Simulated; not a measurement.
**Two states of Eu2Sn3B**

```yaml
crystal:
  lattice:
    - [-2.28616, 3.94084, 3.94586]
    - [4.64038, -0.07614, 0.11741]
    - [2.16120, 3.81822, -3.89945]
  atoms:
    - { symbol: Eu, position: [0.30405, 0.06613, 0.17805] }
    - { symbol: Eu, position: [0.69381, 0.95475, 0.80235] }
    - { symbol: Sn, position: [0.09812, 0.67604, 0.75919] }
    - { symbol: B, position: [0.74940, 0.66139, 0.41464] }
    - { symbol: Sn, position: [0.89138, 0.33267, 0.21840] }
    - { symbol: Sn, position: [0.27449, 0.36062, 0.60862] }
```

The numbers come from plane-wave PAW DFT: PBE, 420 eV, 3×5×3 (shifted by 0, 0.5, 0.5 steps) k points, fermi-dirac occupations (width 0.1 eV). Nothing was relaxed.

State A: Eu1 up, Eu2 down (collinear spin). State B: Eu1 up, Eu2 up (collinear spin).

**Question.** Which state is lower, and how do they differ?

**Answer.** State B is lower by 11.8 meV an atom at zero smearing; in free energy at this smearing B lies -10.7 meV an atom from A.

| state | free energy (meV/atom) | largest moment in a small sphere (μB) | net moment (μB/cell) | gap on mesh (eV) | pressure (GPa) | largest force (eV/Å) |
| --- | --- | --- | --- | --- | --- | --- |
| A | 10.7 | 6.75 | 0.07 | metal | 5.8 | 3.49 |
| B | 0.0 | 6.82 | 14.45 | metal | 5.7 | 3.49 |

Origin: a cell with a point defect, so it need not be a known compound. Caveats: the k mesh is coarse if the cell is a metal; atoms or cell far from equilibrium; f shells without a U or exact exchange are poorly placed.

Timing: of two timed runs behind this (inputs of 6 atoms), the shorter needed 83 s of wall time and the longer 98 s, on one thread (processor not recorded). The program was a development build.
